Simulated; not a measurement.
# Li started midway between two neighbours in rocksalt LiF, 65 atoms, charge 0

All numbers come from an electronic-structure code (PAW, plane waves, no spin–orbit coupling) at the single k point (¼, ¼, ¼) without its symmetry partners. The atoms were relaxed with PBEsol in a fixed cell; other functionals are single points on those atoms unless said otherwise. The valence top and gap of the host come from its small cell on a dense mesh, with the band extrema sought between the mesh points, lined up by the mean potential, PBEsol gap 9.05 eV, r²SCAN gap 10.20 eV.

Cell: a = 8.015 Å, b = 8.015 Å, c = 8.015 Å, α = 90.00°, β = 90.00°, γ = 90.00°.

Nearest atoms after relaxation, from the placed atom (for vacancies from the middle of the vacant sites): F at 1.75 Å, F at 1.76 Å, F at 1.77 Å, Li at 2.17 Å, Li at 2.24 Å, Li at 2.27 Å, Li at 2.30 Å, F at 2.39 Å.

Chemical potentials μ are those of reference phases of the elements at zero temperature by the same functional (the usual solids, diamond for C, grey Sn, and the molecules H2, N2, O2, F2, Cl2, Br2 and S8).

| functional | E(defect) − E(host) − Σ nμ + q·E_VBM (eV) | monopole (eV) | alignment (eV) | formation energy at E_F = VBM (eV) | moment (μB) | wall time, shared host |
| --- | --- | --- | --- | --- | --- | --- |
| PBEsol | 4.58 | 0.00 | 0.00 | 4.58 | 1.0 | 54 s (relaxation) |
| r²SCAN | 4.83 | 0.00 | 0.00 | 4.83 | 1.0 | 23 s |

r²SCAN one-electron levels near the gap (the ten most localised at most), from the host's valence top:

```
level (eV)  spin  filling  atoms sharing it  element of the atom with most weight
      8.66    up     1.00               7.7                                    Li
     10.45  down     0.00              22.9                                spread
```

All elements are taken at their own reference at once; growth conditions shift these energies, within the limits that competing phases set.

One k point and a cell of this size can leave errors of several tenths of an eV in such numbers.

Hardware used for the timed runs behind this: 8 threads of Arm Neoverse V2 or Intel Xeon 6975P-C, plus one NVIDIA GB300 GPU for one of the runs. The machines were shared, and the program was a development build.
